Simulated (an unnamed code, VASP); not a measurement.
# TaAu (Au-Ta stack, (100) layers): VASP beside the unnamed code

Wanted: the spread between two codes on one cell, functional and k mesh. The cell is taken from a series of runs on this material, whose earlier steps may have relaxed, scaled, displaced or heated it; both programs get it as it stands.

Main program and level: unnamed code; plane waves, with VASP 6.6.1 beside it; PBEsol.

## 1. The starting structure

The cell holds 2 atoms: 1 Au and 1 Ta. Cell: a = 2.733 Å, b = 2.733 Å, c = 27.970 Å, α = 90.0°, β = 90.0°, γ = 90.0°. It derives from TaAu. Vacuum lies along c.

## 2. The unnamed code: zone-centre phonons, PBEsol

The unnamed code runs on its PAW soft_1 files.

Second derivatives magnify differences that forces hide, and they need a tight electronic threshold.

File input.yaml:

```yaml
crystal:
  lattice:
    - [2.7327595062, 0.0, 0.0]
    - [0.0, 2.7327595062, 0.0]
    - [0.0, 0.0, 27.970338939]
  atoms:
    - { symbol: Au, position: [0.0, 0.0, 0.1967741932] }
    - { symbol: Ta, position: [0.5, 0.5, 0.2710488829] }
  periodic: [true, true, false]
kpoints:
  mp_grid: { grid: [6, 6, 1] }
hamiltonian:
  xc: pbesol
  pseudopotentials: { kind: paw, paw: { folder: soft_1 }, xc_functional: pbe }
scf:
  occupations: { method: methfessel_paxton, width: 0.2 }
output:
  eigenvalues: true
phonons:
  method: dfpt
  qmesh: [2, 2, 1]
  temperatures: { t_max: 1000, t_step: 50 }
  qpath:
    path: [[0.0, 0.0, 0.0], [0.0, 0.5, 0.0], [0.5, 0.5, 0.0], [0.0, 0.0, 0.0]]
    npoints: 10
```

Run with:

```sh
$ dft run input.yaml --threads 4 --pin off --max-ram 12288MiB --backend cpu --events-out ev --progress --plain --runs-dir out
```

Numbers of over 12 decimals in the logs are rounded to 6 here.

The program printed:

```text
Engine: dft, aarch64-unknown-linux-gnu
Pseudopotentials: kind: paw
Pseudopotential: Au, paw, valence charge 19, recommended cutoff 420 eV (normal), soft_1/Au.paw
Pseudopotential: Ta, paw, valence charge 13, recommended cutoff 420 eV (normal), soft_1/Ta.paw
Functional definition: PBEsol
  exchange = pbesol_x
  correlation = pbesol_c
Crystal: 2 atoms, lattice volume = 208.882 Å³
Basis set: ecut = 420 eV, 4169 PW (Γ), exchange–correlation on 40×40×384 points (8 copies of the dense FFT grid, shifted against one another)
Bands: 20, of which v1, the nominal top of the filled ones, is band 16 counted from 1 (15 counted from 0)
Symmetry: 8 space group operations
k-points: 10 of 36
Non-local potential: Au, projectors of the file, l = 0: 3, l = 1: 2, l = 2: 2, l = 3: 1
Non-local potential: Ta, projectors of the file, l = 0: 3, l = 1: 2, l = 2: 2, l = 3: 1
PAW form: soft (Blöchl's): semilocal exchange-correlation on the pseudo side does not see the compensation charge
PAW frozen core: Au, regenerated for the run's functional, and the local potential with it (the file was generated under x = pbe(κ = 0.804, μ = 0.219515), c = pbe(β = 0.066725))
PAW frozen core: Ta, regenerated for the run's functional, and the local potential with it (the file was generated under x = pbe(κ = 0.804, μ = 0.219515), c = pbe(β = 0.066725))
PAW one-centre angular grid: Au, 590 points (default); XC on 64 Gauss nodes
PAW one-centre angular grid: Ta, 590 points (default); XC on 64 Gauss nodes
Initial density: superposition of atomic densities (neutral atoms: chi_scale 0, normalization atom)
Initial wavefunctions: pseudopotential atomic-orbital guess
Functional: x = pbesol(κ = 0.804, μ = 0.123457), c = pbesol(β = 0.046)
SCF iter   1: F=—  HF=-22816.377338 eV  |F-HF|=—  |Δ(HF+E_count)|=         —  Δρ=5.31e-2  dr2=2.97e1  ethr=3.10e-3  ⟨swp⟩=12.5  Hψ=1631  notcnv=0
preconditioner: auto → LDOS  [insulator: Δε(μ)=0.258 eV  Ē_g=5.540 eV  σ=0.200 eV  W_gap=0.88  n_scr=16 (ndim 8)  ℏωp=10.3 eV  f_vac=0.762  D(μ)=1.78/eV (n_scr^D=10)  ε∞_Penn≈4.4  β→1.0]
SCF iter   2: F=—  HF=-22814.816892 eV  |F-HF|=—  |Δ(HF+E_count)|=    1.56e0  S|Δr|=    0.00e0  Δρ=2.54e-2  dr2=3.20e0  ethr=3.10e-3  ⟨swp⟩=4.7  Hψ=710  notcnv=0
SCF iter   3: F=—  HF=-22814.335794 eV  |F-HF|=—  |Δ(HF+E_count)|=   4.81e-1  S|Δr|=    0.00e0  Δρ=1.38e-2  dr2=1.27e0  ethr=3.10e-3  ⟨swp⟩=4.4  Hψ=681  notcnv=0
SCF iter   4: F=—  HF=-22814.090743 eV  |F-HF|=—  |Δ(HF+E_count)|=   2.45e-1  S|Δr|=    0.00e0  Δρ=4.67e-3  dr2=9.03e-2  ethr=3.10e-3  ⟨swp⟩=2.9  Hψ=439  notcnv=0
SCF iter   5: F=—  HF=-22814.079682 eV  |F-HF|=—  |Δ(HF+E_count)|=   1.11e-2  S|Δr|=    0.00e0  Δρ=1.71e-3  dr2=6.54e-3  ethr=2.82e-4  ⟨swp⟩=3.3  Hψ=441  notcnv=0
SCF iter   6: F=—  HF=-22814.080349 eV  |F-HF|=—  |Δ(HF+E_count)|=   6.67e-4  S|Δr|=    0.00e0  Δρ=7.77e-4  dr2=7.51e-4  ethr=2.04e-5  ⟨swp⟩=3.5  Hψ=381  notcnv=0
SCF iter   7: F=—  HF=-22814.080624 eV  |F-HF|=—  |Δ(HF+E_count)|=   2.75e-4  S|Δr|=    0.00e0  Δρ=3.28e-4  dr2=1.76e-4  ethr=2.35e-6  ⟨swp⟩=3.3  Hψ=422  notcnv=0
SCF iter   8: F=—  HF=-22814.080665 eV  |F-HF|=—  |Δ(HF+E_count)|=   4.10e-5  S|Δr|=    0.00e0  Δρ=9.76e-5  dr2=6.27e-6  ethr=5.50e-7  ⟨swp⟩=3.4  Hψ=438  notcnv=0
SCF iter   9: F=—  HF=-22814.080697 eV  |F-HF|=—  |Δ(HF+E_count)|=   3.19e-5  S|Δr|=    0.00e0  Δρ=2.10e-5  dr2=9.68e-7  ethr=1.96e-8  ⟨swp⟩=3.4  Hψ=439  notcnv=0
SCF iter  10: F=—  HF=-22814.080711 eV  |F-HF|=—  |Δ(HF+E_count)|=   1.38e-5  S|Δr|=    0.00e0  Δρ=7.38e-6  dr2=2.09e-7  ethr=3.02e-9  ⟨swp⟩=3.2  Hψ=409  notcnv=0
SCF iter  11: F=—  HF=-22814.080711 eV  |F-HF|=—  |Δ(HF+E_count)|=   5.77e-7  S|Δr|=    0.00e0  Δρ=2.26e-6  dr2=4.05e-8  ethr=6.52e-10  ⟨swp⟩=3.2  Hψ=335  notcnv=0
SCF iter  12: F=—  HF=-22814.080711 eV  |F-HF|=—  |Δ(HF+E_count)|=   5.05e-8  S|Δr|=    0.00e0  Δρ=6.67e-7  dr2=1.69e-9  ethr=1.26e-10  ⟨swp⟩=2.7  Hψ=322  notcnv=0
SCF iter  13: F=—  HF=-22814.080711 eV  |F-HF|=—  |Δ(HF+E_count)|=   2.03e-8  S|Δr|=    0.00e0  Δρ=3.10e-7  dr2=3.44e-10  ethr=5.28e-12  ⟨swp⟩=3.5  Hψ=430  notcnv=0
SCF iter  14: F=—  HF=-22814.080711 eV  |F-HF|=—  |Δ(HF+E_count)|=   5.69e-9  S|Δr|=    0.00e0  Δρ=6.01e-8  dr2=2.03e-11  ethr=1.07e-12  ⟨swp⟩=3.7  Hψ=444  notcnv=0
SCF iter  15: F=-22814.080711 eV  HF=-22814.080711 eV  |F-HF|=1.71e-10  |Δ(HF+E_count)|=  3.64e-10  S|Δr|=    0.00e0  Δρ=3.02e-8  dr2=2.29e-12  ethr=1.00e-12  ⟨swp⟩=15.2  Hψ=1639  notcnv=0
SCF 1 converged in 15 iterations: F = -22814.080711 eV  dr2 = 2.29e-12
  greatest PAW one-centre occupation: 1.000 electrons in one spin orbital (limit 2), on the Au atom at site 0 (counted from 0), in its partial waves of l = 0
phonons: the bands overlap, so this run is a metal and interpolates without the dipole-dipole term. If the crystal is really an insulator or semiconductor, its LO-TO splitting is missing
NSCF: frozen V_eff on 10 k-points
WARN: eigensolver did not converge (k=6): 1 band(s) unlocked after 2 eigensolves, warm-restarted (20 sweeps on the last) at ethr=1.55e-12 eV (storage-precision floor; scheduled 1.00e-12 eV) (lowest unlocked band 19, counted from 0; max residual 4.94e-3 eV among the unlocked bands, 4.94e-3 eV over every band; other slots of this pass that fall short are told together in one closing line; warning suppressed until the next SCF loop or pass starts)
NSCF: frozen V_eff on 16 k-points
DFPT response loops at q = (0, 0, 0) (fractional): preconditioner auto → none (partly filled bands, converged f_vac=0.766); β = 0.50; Broyden in place of MSR1
NSCF: frozen V_eff on 32 k-points
DFPT response loops at q = (0, -0.5, 0) (fractional): mixed as the last ones told, above
NSCF: frozen V_eff on 32 k-points
DFPT response loops at q = (-0.5, -0.5, 0) (fractional): mixed as the last ones told, above
SCF converged after 15 iterations
Stability not checked: this state was not tested for a lower state beside it, because cold or Methfessel-Paxton smearing, or corrected tetrahedra, fill the levels in a way that the test cannot read (fill_not_monotonic; see scf.lower_state_search)
Free energy (F): -22814.080711 eV
Harris-Foulkes:  -22814.080711 eV  (|F-HF|=1.71e-10)
Internal energy: -22814.067394 eV  (E = F + TS)
E sigma→0 (E₀):  -22814.077382 eV
Entropy (-TS):   -0.013318 eV (-6.659 meV/atom)
Fermi energy:    -4.795025 eV
--- Per-component energies (eV) ---
  E_band       = -1115.995005
  E_kinetic    = 972.039154
  E_local      = -73311.218700  (includes V_loc(G=0)·N_el)
  E_nonlocal   = 91.624660
  E_hartree    = 36063.544235
  E_xc         = -531.862912
  E_vxc        = -493.131213  (∫ρ·V_xc dr)
  E_paw        = -17771.009508  (= ΣΔE_a)
  E_vpaw       = -502.399107  (= ΣTr[D̂ρ^β])
  E_aug_tail   = 0.001671  (compensation charges beyond the density's cutoff)
  E_ewald      = 31672.290767
  E_core_change = 0.523240  (= ΣΔE_core)
  E_smearing   = -0.013318  (= −TS)
  E_closure    = 0.000000  (closes the sum)
  Σ components = -22814.080711   (vs F -22814.080711, Δ=0.00e0)
--- Band table (eV; the first three rows and the last of 10) ---
  k-point 0: bands = [... 12 lower, -8.5396, -7.9914, -7.4742, -7.2772, -5.1910, -4.1497, -1.1007, -1.1007]
  k-point 1: bands = [... 12 lower, -8.4854, -7.9029, -7.5217, -6.4732, -4.9304, -4.2371, -0.9975, -0.9232]
  k-point 2: bands = [... 12 lower, -8.6830, -8.3524, -7.0777, -5.6159, -4.2427, -3.0826, -1.6968, -0.6180]
  k-point 9: bands = [... 12 lower, -6.8717, -6.2339, -5.0582, -5.0582, -2.0811, -0.1633, -0.1633, 1.6951]
--- Phonons (Γ-DFPT): 4 representative perturbations + reference (Σ response iterations 18) ---
  ASR residual: 5.874e-5 → 0.000e0 eV/Å²; symmetrization residual: 2.096e-5 eV/Å²
  ASR residual per site (eV/Å²): 5.87e-5 3.84e-5
  Γ frequencies (cm⁻¹): 0.00 0.00 0.00 84.26 84.26 132.11
--- Phonons (arbitrary-q DFPT): 3 irreducible q on the 2×2×1 mesh ---
  q = [0.0000, 0.0000, 0.0000] (star 1, of the zone-centre solve; hermiticity 6.93e-6, symmetrization 9.49e-13): -0.00 0.00 0.00 84.26 84.26 132.11
  q = [0.0000, -0.5000, 0.0000] (star 2, 6 solved perturbations on 16 of 36 k-point pairs; hermiticity 6.21e-6, symmetrization 1.01e-8): -75.81 -47.88 51.59 72.54 163.44 170.79
  q = [-0.5000, -0.5000, 0.0000] (star 1, 4 solved perturbations in 52 linear systems a pass and spin channel, the states on 16 of 36 k-point pairs; hermiticity 2.22e-6, symmetrization 6.76e-9): -98.40 78.56 156.25 156.25 177.18 177.18
  sum rule: each row above includes the acoustic sum rule's correction from the zone centre's row sums; it moved no ω² by more than (0.28 cm⁻¹)²
  mesh force constants: q→R imaginary residual 1.59e-17; ASR residual 5.874e-5 → 0.000e0 eV/Å²; symmetrization residual 3.553e-15 eV/Å²
  interpolated dispersion: 31 rows × 6 modes
  density of states and harmonic sums: on the 22×22×1 q-mesh, interpolated from the force constants of a 2×2×1 supercell (no non-analytic term)
  largest difference from the sums on the solved wave vectors: F 1.64e-1 eV, S 2.34e-4 and C_V 6.92e-5 eV/K
  zero-point energy: 0.033367 eV/cell   skipped modes (ω ≤ 0): 98, of them read as no rigid motion or as one in doubt: 95 (1.192e0 modes/cell left out, lowest -98.40 cm⁻¹)   left out of the sums: 2.00e-1 of the cell's modes: C_V's classical limit lies that fraction below 3 k_B per atom; for a crystal, a wire or a layer, F and S can be off by more, and a phonons.interpolated_qmesh denser along its periods is the remedy for the sampling
```

Elapsed: 27 s, on 4 threads of Arm Neoverse V2, shared host; peak memory 0.75 GiB.

(Continued in part 2 of 2.)

[Lines on the potential files, build, host, timing and source positions are cut from VASP's logs without a mark.]

[Logs are printed without paths, hosts, clocks, repeated set-up lines and the standing remarks that a program may print on its own settings, such as how far it seeks lower states.]

[Hosts, paths, dates, database ids (printed as entryN), source tags and the programs' standing remarks are cut or masked in the printed files.]

[VASP runs that did not converge can be left out without a line of their own.]
